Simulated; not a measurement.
The elements of this relaxed trial crystal are hidden behind letters.

```
lattice vectors (Å)
   5.1220    0.0000    0.0000
  -2.5610    4.4358    0.0000
   0.0000    0.0000   10.4591
fractional positions
X 0.6667 0.3333 0.0000
Z 0.3333 0.6667 0.0000
Z 0.0000 0.0000 0.6349
Z 0.0000 0.0000 0.3651
Q 0.0000 0.0000 0.1860
Q 0.0000 0.0000 0.8140
```

Method: DFT PBE, scalar-relativistic, plane waves, PAW. Plane waves to 420 eV, a 12×12×4 mesh through Γ for the 6-atom cell and 0.10 eV Gaussian smearing; no spin polarisation.

* Space group: P-6m2 (No. 187)
* Conventional cell: a = 5.122 Å, c = 10.459 Å
* Volume per atom: 39.61 Å³
* Density: 4.36 g/cm³
* Formation energy: +0.18 eV/atom
* Gap on the 12×12×4 mesh of the 6-atom cell: 0 eV (a metal)

Energies are uncorrected and count from the elements' standard states at the same level.

Q: X is a p-block element of period 6, Z is a p-block element of period 5 and Q is a p-block element of period 2. Which elements are they?

A: X = Bi, Z = Te, Q = O, so the formula is BiTe3O2. Density times volume gives a mean mass of 4.36 × 39.61/1.6605 = 104.0 u per atom, and this set has 104.0 u. Bi is surrounded by 3 Te at 2.96 Å and 6 O at 3.54 Å; Te on a site of symmetry -6m2 is surrounded by 3 Bi at 2.96 Å and 6 O at 3.54 Å; O is surrounded by 1 Te at 1.87 Å, 3 Bi at 3.54 Å and 3 Te at 3.54 Å; 1 more site not described. Other sets within the hints have nearly the same mass, so mass alone doesn't settle it; this one was computed.

Weakly bound directions are ill-defined at this level, which has no dispersion term. Spin–orbit coupling, which can matter for Bi and Te, is left out. An odd number of electrons in the primitive cell allows no gap without spin; a larger cell or a magnetic state could open one. The cell is a metal run without spin; a magnetic state may lie lower. Symmetry constrained the relaxation, so the result can be a saddle point. Another cell of BiTe3O2 relaxed alike, in P6/mmm, lies 0.35 eV/atom lower, so this cell isn't the stable form at this level.

Wall times with 6 atoms in the input, where recorded: PBE single point, 17 s; PBE cell relaxation (3 runs), 4.9 to 12 min each. They ran on one thread of Intel Xeon at 2.5 GHz (Skylake/Cascade Lake). Launch command: `dft run input.yaml --threads 1 --pin off --max-ram 2560MiB --backend cpu --events-out ev --progress --plain --runs-dir out`. Each time covers all that its run computed. The hosts were shared, so the times are rough. The program was a development build.
